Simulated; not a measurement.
The calculation used an electronic-structure code, DFT PBE, scalar-relativistic, plane waves, PAW. All cells share a 420 eV cutoff and Γ-centred k meshes spaced at most about 0.3 Å⁻¹ (2π included). No spin polarisation.

These are static total energies at zero pressure.

Two forms of MgCd2Se3 were relaxed alike.

A.

Space group P3m1 (No. 156). a = 4.338 Å, b = 4.338 Å, c = 10.596 Å, α = 90.00°, β = 90.00°, γ = 120.00°
```json
{"atom": "Mg", "site": "1a", "symmetry": "3m.", "x": "0.0000", "y": "0.0000", "z": "0.3310"}
{"atom": "Cd", "site": "1b", "symmetry": "3m.", "x": "0.3333", "y": "0.6667", "z": "0.0045"}
{"atom": "Cd", "site": "1c", "symmetry": "3m.", "x": "0.6667", "y": "0.3333", "z": "0.6639"}
{"atom": "Se", "site": "1c", "symmetry": "3m.", "x": "0.6667", "y": "0.3333", "z": "0.9166"}
{"atom": "Se", "site": "1a", "symmetry": "3m.", "x": "0.0000", "y": "0.0000", "z": "0.5762"}
{"atom": "Se", "site": "1b", "symmetry": "3m.", "x": "0.3333", "y": "0.6667", "z": "0.2578"}
```

B.

Space group P6_3mc (No. 186). a = 4.342 Å, b = 4.342 Å, c = 21.169 Å, α = 90.00°, β = 90.00°, γ = 120.00°
| atom | site | symmetry | x | y | z |
| --- | --- | --- | --- | --- | --- |
| Mg | 2b | 3m. | 0.6667 | 0.3333 | 0.3318 |
| Cd | 2b | 3m. | 0.6667 | 0.3333 | 0.9985 |
| Cd | 2b | 3m. | 0.6667 | 0.3333 | 0.6689 |
| Se | 2b | 3m. | 0.6667 | 0.3333 | 0.1253 |
| Se | 2b | 3m. | 0.6667 | 0.3333 | 0.4549 |
| Se | 2b | 3m. | 0.6667 | 0.3333 | 0.7957 |

Problem. Which would you expect to be lower, and how large is the difference?

Solution. They are level within the accuracy (under 1 meV/atom apart). A has Mg and Cd ordered on zinc blende sites, space group P3m1 (No. 156), 28.8 Å³/atom and a gap of 0.96 eV on its mesh; B has Mg and Cd ordered on wurtzite sites, space group P6_3mc (No. 186), 28.8 Å³/atom and a gap of 1.01 eV. In A, Mg is surrounded by 4 Se at 2.60–2.62 Å; around Cd on its first site lie 4 Se at 2.67–2.68 Å; Se on its first site is surrounded by 4 Cd at 2.67–2.68 Å; 3 more sites not described. In B, around Mg lie 4 Se at 2.61–2.62 Å; Cd on its first site has 4 Se at 2.67–2.68 Å; Se on its first site is surrounded by 4 Cd at 2.67–2.68 Å; 3 more sites not described. Both come from invented guesses. Shaken at random and relaxed again, B came back. Checks on A: no imaginary mode on a 2×2×1 q mesh. Checks on B: no imaginary mode on a 2×2×1 q mesh.

Kohn–Sham gaps at this level usually fall short of measured ones.
